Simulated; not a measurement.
Input

```yaml
crystal:
  lattice:
    - [3.8541369918, 0.0, 0.0]
    - [-1.9270684959, 3.3377805445, 0.0]
    - [0.0, 0.0, 6.3472792847]
  atoms:
    - { symbol: Ca, position: [0.3333333333, 0.6666666667, 0.25] }
    - { symbol: Ca, position: [0.6666666667, 0.3333333333, 0.75] }
hamiltonian:
  xc: pbesol
  pseudopotentials:
    kind: paw
    paw:
      Ca: "pseudopotentials/Ca.paw"
basis:
  ecutwfc: 420
  fft_grid_basis: typed
kpoints:
  mp_grid: { grid: [15, 15, 8], shift: [0, 0, 0] }
magnetization:
  spin_polarized: false
scf:
  occupations: { method: fermi_dirac, width: 0.1 }
```

Terminal output

```
Warning: the record states the generating functional pbe (its physics header spells it `PBE`), which answers neither for hamiltonian.xc's functional nor for the pbesol family's — results may be inconsistent (PPs are generated against a specific XC)
Engine: dft, x86_64-unknown-linux-gnu
Pseudopotentials: kind: paw
Pseudopotential: Ca, paw, valence charge 10, recommended cutoff 420 eV (normal) 
Functional definition: PBEsol
  exchange = pbesol_x
  correlation = pbesol_c
Crystal: 2 atoms, lattice volume = 81.653 Å³
Basis set: ecut = 420 eV, 1617 PW (Γ)
Bands: 14, of which v1, the nominal top of the filled ones, is band 10 counted from 1 (9 counted from 0)
Symmetry: 24 space group operations
Space group: P63/mmc (ITA 194), of the structure as read, at distance tolerance 4.3e-5 Å
k-points: 135 of 1800
Non-local potential: Ca, projectors of the file, l = 0: 3, l = 1: 2, l = 2: 2
PAW form: soft (Blöchl's): semilocal exchange-correlation on the pseudo side does not see the compensation charge
PAW frozen core: Ca, regenerated for the run's functional, and the local potential with it (the file was generated under x = pbe(κ = 0.804, μ = 0.2195149727645171), c = pbe(β = 0.06672455060314922))
PAW one-centre angular grid: Ca, 110 points (default); XC on 64 Gauss nodes
Initial density: superposition of atomic densities (neutral atoms: chi_scale 0, normalization atom), corrected by the library's trained network
Initial wavefunctions: pseudopotential atomic-orbital guess
Functional: x = pbesol(κ = 0.804, μ = 0.12345679012345678), c = pbesol(β = 0.046)
SCF iter   1: F=—  HF=-3587.499024 eV  |F-HF|=—  |Δ(HF+E_count)|=         —  Δρ=2.25e-3  dr2=4.97e-3  ethr=1.77e-3  ⟨swp⟩=7.4  Hψ=27774  notcnv=0
automatic band count: the SCF goes on with 18 bands, as 14 were too few: the levels above may hold too much charge
SCF iter   2: F=—  HF=-3587.498442 eV  |F-HF|=—  |Δ(HF+E_count)|=   5.82e-4  Δρ=1.15e-3  dr2=1.58e-3  ethr=2.48e-5  ⟨swp⟩=1.8  Hψ=4122  notcnv=0
SCF iter   3: F=—  HF=-3587.498061 eV  |F-HF|=—  |Δ(HF+E_count)|=   3.81e-4  Δρ=2.93e-4  dr2=1.54e-4  ethr=7.88e-6  ⟨swp⟩=2.8  Hψ=4047  notcnv=0
SCF iter   4: F=—  HF=-3587.498024 eV  |F-HF|=—  |Δ(HF+E_count)|=   3.70e-5  Δρ=5.67e-5  dr2=1.82e-6  ethr=7.68e-7  ⟨swp⟩=2.0  Hψ=2666  notcnv=0
SCF iter   5: F=—  HF=-3587.498023 eV  |F-HF|=—  |Δ(HF+E_count)|=   1.11e-6  Δρ=1.12e-5  dr2=1.36e-7  ethr=9.09e-9  ⟨swp⟩=2.2  Hψ=3843  notcnv=0
SCF iter   6: F=-3587.498023 eV  HF=-3587.498023 eV  |F-HF|=8.39e-10  |Δ(HF+E_count)|=   1.20e-9  Δρ=1.65e-6  dr2=2.37e-9  ethr=5.00e-10  ⟨swp⟩=2.0  Hψ=3990  notcnv=0
SCF 1 converged in 6 iterations: F = -3587.498023 eV  dr2 = 2.37e-9
SCF converged after 6 iterations
Free energy (F): -3587.498023 eV
Harris-Foulkes:  -3587.498023 eV  (|F-HF|=8.39e-10)
Internal energy: -3587.412834 eV  (E = F + TS)
E sigma→0 (E₀):  -3587.455429 eV
Entropy (-TS):   -0.085189 eV (-42.594 meV/atom)
Fermi energy:    5.138165 eV
--- Per-component energies (eV) ---
  E_band       = -343.914529
  E_kinetic    = 551.080800
  E_local      = -1678.432953  (includes V_loc(G=0)·N_el)
  E_nonlocal   = 129.465200
  E_hartree    = 560.052798
  E_xc         = -268.578818
  E_vxc        = -336.510649  (∫ρ·V_xc dr)
  E_paw        = -1673.449678  (= ΣΔE_a)
  E_vpaw       = -129.623425  (= ΣTr[D̂ρ^β])
  E_aug_tail   = -0.000011  (compensation charges beyond the density's cutoff)
  E_ewald      = -1207.787759
  E_core_change = 0.237589  (= ΣΔE_core)
  E_smearing   = -0.085189  (= −TS)
  E_closure    = 0.000000  (closes the sum)
  Σ components = -3587.498023   (vs F -3587.498023, Δ=0.00e0)
```

Timing: the run behind this (2 atoms in its input) took 3.8 s (wall time) on 2 threads of Intel Xeon Platinum 8259CL (Skylake/Cascade Lake). The host was shared, so the time is rough. The program was a development build.
